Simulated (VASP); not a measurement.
# PtS2 in VASP: notebook

The runs below take PtS2 through single point, with PBE+D3(BJ).

Everything below comes from runs of VASP 6.6.1. Logs are shortened: lines on timing, memory, paths and dates and some standing lists are left out, and cuts for length are marked.

**1. The structure**

The cell holds a slab with vacuum, 3 atoms: a = 3.541 Å, b = 3.541 Å, c = 32.000 Å, α = 90.00°, β = 90.00°, γ = 120.00°.

The cell was built by a generator and needn't be a form met in nature.

**2. Single point, PBE+D3(BJ) (the lower layer alone in the bilayer's cell)**

INCAR

```
ALGO = Normal
DIPOL = 0.5 0.5 0.256
EDIFF = 1E-7
ENCUT = 520
GGA = PE
IDIPOL = 3
ISIF = 2
ISMEAR = 0
IVDW = 12
LASPH = T
LCHARG = T
LDIPOL = T
LELF = T
LREAL = F
LVACPOTAV = T
LVHAR = T
LWAVE = F
NBANDS = 18
NELM = 100
PREC = Accurate
SIGMA = 0.05
```

KPOINTS

```
k-points
0
Gamma
  9 9 1
```

POSCAR

```
PtS2
1.0
    3.5412330581      0.0000000000      0.0000000000
   -1.7706165290      3.0667977890      0.0000000000
    0.0000000000      0.0000000000     22.4677902592
Pt S
1 2
Direct
    0.0000000000      0.0000000000      0.2555635200
    0.3333333333      0.6666666667      0.3108403207
    0.6666666667      0.3333333333      0.2002867193
```

Potentials or basis: VASP PAW PBE potentials, release 64 (Pt, S).

Started as:

```bash
> cat potpaw_PBE.64/Pt/POTCAR potpaw_PBE.64/S/POTCAR > POTCAR
> mpirun -np 1 vasp_std > vasp.out
```

OUTCAR:

```text
EDIFF = 1E-7
   ENCUT = 520
   GGA = PE
   ISIF = 2
   ISMEAR = 0
   IVDW = 12
   LASPH = T
   LREAL = F
   NELM = 100
   PREC = Accurate
 IVDW          = 12

 ion  position               nearest neighbor table
   1  0.000  0.000  0.256-   2 2.39   3 2.39   2 2.39   3 2.39   3 2.39   2 2.39
   2  0.333  0.667  0.311-   1 2.39   1 2.39   1 2.39
   3  0.667  0.333  0.200-   1 2.39   1 2.39   1 2.39

  LATTYP: Found a hexagonal cell.
 ALAT       =     3.5412330581
 C/A-ratio  =     6.3446234378

  Lattice vectors:

 A1 = (   3.5412330581,   0.0000000000,   0.0000000000)
 A2 = (  -1.7706165290,   3.0667977890,   0.0000000000)
 A3 = (   0.0000000000,   0.0000000000,  22.4677902592)

Analysis of symmetry for initial positions (statically):
=====================================================================
 Subroutine PRICEL returns:
 Original cell was already a primitive cell.

 Routine SETGRP: Setting up the symmetry group for a
 hexagonal supercell.

 Subroutine GETGRP returns: Found 12 space group operations
 (whereof  6 operations were pure point group operations)
 out of a pool of 24 trial point group operations.

The static configuration has the point symmetry C_3v.
 The point group associated with its full space group is D_3d.

Analysis of symmetry for dynamics (positions and initial velocities):
=====================================================================
 Subroutine PRICEL returns:
 Original cell was already a primitive cell.

 Routine SETGRP: Setting up the symmetry group for a
 hexagonal supercell.

 Subroutine GETGRP returns: Found 12 space group operations
 (whereof  6 operations were pure point group operations)
 out of a pool of 24 trial point group operations.

The dynamic configuration has the point symmetry C_3v.
 The point group associated with its full space group is D_3d.

 Subroutine INISYM returns: Found 12 space group operations
 (whereof  6 operations are pure point group operations),
 and found     1 'primitive' translations

----------------------------------------------------------------------------------------

                                     Primitive cell

  volume of cell :     244.0057

  direct lattice vectors                    reciprocal lattice vectors
     3.541233058  0.000000000  0.000000000     0.282387514  0.163036507  0.000000000
    -1.770616529  3.066797789  0.000000000     0.000000000  0.326073015  0.000000000
     0.000000000  0.000000000 22.467790259     0.000000000  0.000000000  0.044508160

  length of vectors
     3.541233058  3.541233058 22.467790259     0.326073015  0.326073015  0.044508160
[... 78 lines left out ...]
   POTIM  = 0.5000    time-step for ionic-motion
   TEBEG  =    0.0;   TEEND  =   0.0 temperature during run
   PSTRESS=    0.0 pullay stress
   NELECT =      22.0000    total number of electrons
   NUPDOWN=      -1.0000    fix difference up-down
   EMIN   =  10.00;   EMAX   =-10.00  energy-range for DOS
   EFERMI =   0.00;   METHOD = LEGACY
   ISMEAR =     0;   SIGMA  =   0.05  broadening in eV -4-tet -1-fermi 0-gaus
   EFERMI_NEDOS =   21; number of points for ismear=-14 and -15
   IALGO  =     38    algorithm
   IMIX   =      4    mixing-type and parameters
     AMIX     =   0.40;   BMIX     =  1.00
     AMIX_MAG =   1.60;   BMIX_MAG =  1.00
  volume/ion in A,a.u.               =      81.34       548.88
  Fermi-wavevector in a.u.,A,eV,Ry     =   0.734090  1.387228  7.332010  0.538887
  Thomas-Fermi vector in A             =   1.826957
   LORBIT       =      0    0 simple, 1 ext, 2 COOP (PROOUT), +10 PAW based schemes
   GGA     = PE    functional components
   LHFCALC =     F    Hartree Fock is set to
   AEXX    =    0.0000 exact exchange contribution
   IVDW    =    12    specifies the selected vdW correction
   LEPSILON=     F    determine dielectric tensor
   LRPA    =     F    only Hartree local field effects (RPA)
 non-spin polarized calculation
 Gauss-broadening in eV      SIGMA  =   0.05
  energy-cutoff  :      520.00
  volume of cell :      244.01
 maximum number of plane-waves:      6671
 NGX is ok and might be reduce to    28
   NGX = 13   NGY = 13   NGZ = 83

 number of electron      22.0000000 magnetization

 dipolmoment           0.000000      0.000000      0.000000 electrons x Angstroem

 Free energy of the ion-electron system (eV)
  ---------------------------------------------------
  ext. energy  EPLUGINS =         0.00000000
  ---------------------------------------------------
  free energy    TOTEN  =       -15.45283087 eV

  energy without entropy =      -15.45283087  energy(sigma->0) =      -15.45283087

 E-fermi :  -3.3778     XC(G=0):  -2.9282

 val. band max:       -3.6205117788   @ k =   0.1111   0.0000   0.0000
 cond. band min:      -1.7809498621   @ k =   0.2222   0.0000   0.0000
 fundamental gap:      1.8395619167
 Fermi energy:        -3.3777978225

 k-point     1 :       0.0000    0.0000    0.0000
  band No.  band energies     occupation
      1     -17.6237      2.00000
      2     -15.4231      2.00000
      3      -9.1264      2.00000
      4      -9.1264      2.00000
      5      -8.8561      2.00000
      6      -6.4644      2.00000
[... 229 lines left out ...]
      5      -8.7553      2.00000
      6      -7.0494      2.00000
[... 10 lines left out ...]
     17       5.8700      0.00000
     18       5.9776      0.00000

------------------------ aborting loop because EDIFF is reached ----------------------------------------

 vacuum level on the upper side and lower side of the slab       (xc-potential included)        -0.140        -0.138

 Edisp (eV)   -0.82815

 E8    (eV) :    -0.3565

  FORCE on cell =-STRESS in cart. coord.  units (eV):
  Direction    XX          YY          ZZ          XY          YZ          ZX
  --------------------------------------------------------------------------------------
  -------------------------------------------------------------------------------------
  Total      -0.17973    -0.17973    -0.12814    -0.00000     0.00000     0.00000
  in kB      -1.18012    -1.18012    -0.84142    -0.00000     0.00000     0.00000
  external pressure =       -1.07 kB  Pullay stress =        0.00 kB

 VOLUME and BASIS-vectors are now :
 -----------------------------------------------------------------------------
  energy-cutoff  :      520.00
  volume of cell :      244.01
      direct lattice vectors                 reciprocal lattice vectors
     3.541233058  0.000000000  0.000000000     0.282387514  0.163036507  0.000000000
    -1.770616529  3.066797789  0.000000000     0.000000000  0.326073015  0.000000000
     0.000000000  0.000000000 22.467790259     0.000000000  0.000000000  0.044508160

 POSITION                                       TOTAL-FORCE (eV/Angst)
 -----------------------------------------------------------------------------------
      0.00000      0.00000      5.74195        -0.000000      0.000000      0.000000
     -0.00000      2.04453      6.98390         0.000000      0.000000     -0.039337
      1.77062      1.02227      4.50000        -0.000000      0.000000      0.039337
 -----------------------------------------------------------------------------------
    total drift:                                0.000000      0.000000     -0.000005

  FREE ENERGIE OF THE ION-ELECTRON SYSTEM (eV)
  ---------------------------------------------------
  free  energy   TOTEN  =       -16.2809851867 eV

  energy  without entropy=      -16.2809851867  energy(sigma->0) =      -16.28098519

 vacuum level on the upper side and lower side of the slab         2.742         2.742
```

OSZICAR:

```text
N       E                     dE             d eps       ncg     rms          rms(c)
DAV:   1     0.164359524559E+03    0.16436E+03   -0.75243E+03   432   0.898E+02
DAV:   2     0.129194263882E+00   -0.16423E+03   -0.15427E+03   636   0.173E+02
DAV:   3    -0.165226643110E+02   -0.16652E+02   -0.16529E+02   542   0.647E+01
[... 19 lines left out ...]
DAV:  23    -0.154528295198E+02   -0.36335E-06   -0.80268E-08   474   0.156E-03    0.133E-03
DAV:  24    -0.154528303406E+02   -0.82070E-06   -0.50185E-08   398   0.121E-03    0.161E-03
DAV:  25    -0.154528305807E+02   -0.24011E-06   -0.38725E-09   466   0.385E-04    0.123E-03
DAV:  26    -0.154528308216E+02   -0.24097E-06   -0.27961E-08   372   0.860E-04    0.130E-03
DAV:  27    -0.154528308675E+02   -0.45851E-07   -0.26086E-09   482   0.320E-04
   1 F= -.16280985E+02 E0= -.16280985E+02  d E =-.122684E-12
```

Run time: 60 s. Hardware: 1 thread of Intel Xeon 6975P-C (Granite Rapids), shared host; peak memory 0.38 GiB.

What came out:

```yaml
Free_energy: -16.2810 eV
Largest_force: 0.039 eV/Å
Band_gap_on_the_k_mesh: 1.84 eV, indirect (least direct gap 1.92 eV)
Dispersion_energy_per_atom: -0.276 eV
Ionisation_potential_of_the_upper_face: 6.36 eV
```

Forces on the atoms (eV/Å):
```
Pt   0.000  0.000  0.000
S    0.000  0.000 -0.039
S    0.000  0.000  0.039
```

Caveat: spin-orbit coupling is left out, which moves the levels of the heavy elements.

**3. Single point, PBE+D3(BJ)**

INCAR

```
PREC = Accurate
ENCUT = 520
EDIFF = 1E-6
ISMEAR = 0
SIGMA = 0.02
LREAL = F
LASPH = T
NELM = 60
ALGO = Normal
ISIF = 2
LWAVE = F
LCHARG = F
LDIPOL = T
IDIPOL = 3
DIPOL = 0.5 0.5 0.500
GGA = PE
IVDW = 12
NBANDS = 18
```

KPOINTS

```
regular mesh
0
Gamma
  9 9 1
```

POSCAR

```
PtS2
1.0
    3.5412334610      0.0000000000      0.0000000000
   -1.7706167305      3.0667981380      0.0000000000
    0.0000000000      0.0000000000     32.0000000000
Pt S
1 2
Direct
    0.0000000000      0.0000000000      0.5000000000
    0.3333333333      0.6666666667      0.5388108546
    0.6666666667      0.3333333333      0.4611891454
```

Potentials or basis: VASP PAW PBE potentials, release 64 (Pt, S).

Started as:

```bash
> cat potpaw_PBE.64/Pt/POTCAR potpaw_PBE.64/S/POTCAR > POTCAR
> mpirun -np 1 vasp_std > vasp.out
```

Run time: 2.4 min. Hardware: 1 thread of Intel Xeon Platinum 8259CL at 2.50GHz (Skylake/Cascade Lake), shared host; peak memory 0.49 GiB.

It converged, with:

| Property | Result |
| --- | --- |
| Free energy | -16.2804 eV |
| Largest force | 0.039 eV/Å |
| Band gap on the k mesh | 1.84 eV, indirect (least direct gap 1.92 eV) |
| Dispersion energy per atom | -0.276 eV |

Forces in eV/Å, atoms in the order of the input:
```
Pt   0.000  0.000  0.000
S    0.000  0.000 -0.039
S    0.000  0.000  0.039
```

Levels at points of the mesh, in eV from the valence-band top:
```csv
k point,band 7,band 8,band 9,band 10,band 11,band 12,band 13,band 14,band 15,band 16
"(0.00, 0.00, 0.00)",-2.84,-0.80,-0.67,-0.20,-0.20,3.27,3.27,5.46,5.83,6.26
```

Caveat: spin-orbit coupling is left out, which moves the levels of the heavy elements.
